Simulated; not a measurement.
## Structures of RbWF3: which is lowest?

Plane-wave DFT with scalar-relativistic PAW potentials, cutoff 420 eV, Γ-centred meshes chosen by cell and gap, Gaussian smearing with energies taken to zero width. Every cell was relaxed (cell and atoms) in a run of its own, within the symmetry of its start. Functional: PBE.

Relaxed structures (starts from databases or built by putting these elements on another compound's sites):
A. P4/mmm, 5 atoms in the computed cell, a = 4.556 Å, c = 4.402 Å; sites (symmetry × multiplicity) Rb 4/mmm × 1, W 4/mmm × 1, F 4/mmm × 1 + mmm. × 2; start: built
B. R-3c, 10 atoms in the computed cell, a = 5.665 Å, c = 29.024 Å; sites (symmetry × multiplicity) Rb -3. × 6, W 32 × 6, F .2 × 18; start: built
C. Pm-3m, 5 atoms in the computed cell, a = 4.504 Å; sites (symmetry × multiplicity) Rb m-3m × 1, W m-3m × 1, F 4/mm.m × 3; start: built

Problem. Rank them by energy. Could pressure change the order?

Solution.
| structure | group | E − E(lowest) (meV/atom) | V (Å³/atom) | gap on mesh (eV) |
| --- | --- | --- | --- | --- |
| B | R-3c | 0.0 | 26.89 | 1.11 |
| A | P4/mmm | 96 | 18.27 | 0.00 |
| C | Pm-3m | 99 | 18.27 | 0.00 |

B is lowest, 96 meV/atom under A. A is denser by 8.62 Å³/atom, so pressure favours it: ΔE/ΔV, with ΔE in eV and 1 eV/Å³ = 160.2 GPa, gives about 1.8 GPa for equal enthalpy if both cells were rigid, a rough figure since the two compress differently. Other structures may lie lower than all of these, and vibrations aren't counted.

Spin-orbit coupling is left out, which matters for the bands of heavy elements. Magnetic cells started from one order each; another order can shift an energy by tens of meV per atom.

Run times: 3 timed runs behind this (PBE cell relaxation; inputs of 5 to 10 atoms) took 33 s to 24 min of wall time each, on one thread of Arm Neoverse V1 or Arm Neoverse V2. Launch command: `dft run input.yaml --threads 1 --pin off --max-ram 2560MiB --backend cpu --events-out ev --progress --plain --runs-dir out`. The hosts were shared with other jobs. The program was a development build.
